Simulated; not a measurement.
The elements of this relaxed trial crystal are hidden behind letters.

```
lattice vectors (Å)
  -1.9706    1.9706   13.9409
   1.9706   -1.9706   13.9409
   1.9706    1.9706  -13.9409
fractional positions
X 0.7982 0.7982 0.0000
X 0.7500 0.2500 0.5000
X 0.2018 0.2018 0.0000
X 0.0000 0.0000 0.0000
X 0.9518 0.4518 0.5000
X 0.5482 0.0482 0.5000
Z 0.3485 0.8485 0.5000
Z 0.4015 0.4015 0.0000
Z 0.5985 0.5985 0.0000
Z 0.1515 0.6515 0.5000
```

Theory: DFT PBE, scalar-relativistic, plane waves, PAW. The final run on the 10-atom cell used 420 eV, a Γ-centred 12×12×12 mesh, 0.02 eV smearing and no spin polarisation.

| Property | Result |
| --- | --- |
| Space group | I4_1/amd (No. 141) |
| Conventional cell | a = 3.941 Å, c = 27.882 Å |
| Volume per atom | 21.65 Å³ |
| Density | 3.52 g/cm³ |
| Energy over the elements | +0.015 eV/atom |
| Gap on the 12×12×12 mesh of the 10-atom cell | 0.51 eV |

Energies are uncorrected and count from the elements' standard states at the same level.

**Question.** X is a p-block element of period 3 and Z is a p-block element of period 4. Which elements are they?

**Answer.** X = Si, Z = Ge, so the formula is Si3Ge2. Density times volume gives a mean mass of 3.52 × 21.65/1.6605 = 45.9 u per atom, and this set has 45.9 u. Among the elements that the hints allow, noble gases aside, only these give it. Si on a site of symmetry 2mm has 2 Si at 2.39 Å and 2 Ge at 2.42 Å; Si on a site of symmetry -4m2 has 4 Si at 2.39 Å; Ge is surrounded by 2 Si at 2.42 Å and 2 Ge at 2.46 Å.

Kohn–Sham gaps at this level usually fall short of measured ones. A later test with randomly moved atoms came back to the same energy, though modes that don't fit the test's cell weren't probed.

Timing: of two of the runs behind this (PBE cell relaxation; inputs of 10 atoms), the shorter took 90 s of wall time and the longer 7.9 min, on one thread of Arm Neoverse V2. Launch command: `dft run input.yaml --threads 1 --pin off --max-ram 2560MiB --backend cpu --events-out ev --progress --plain --runs-dir out`. The hosts were shared, so the times are rough. The program was a development build.
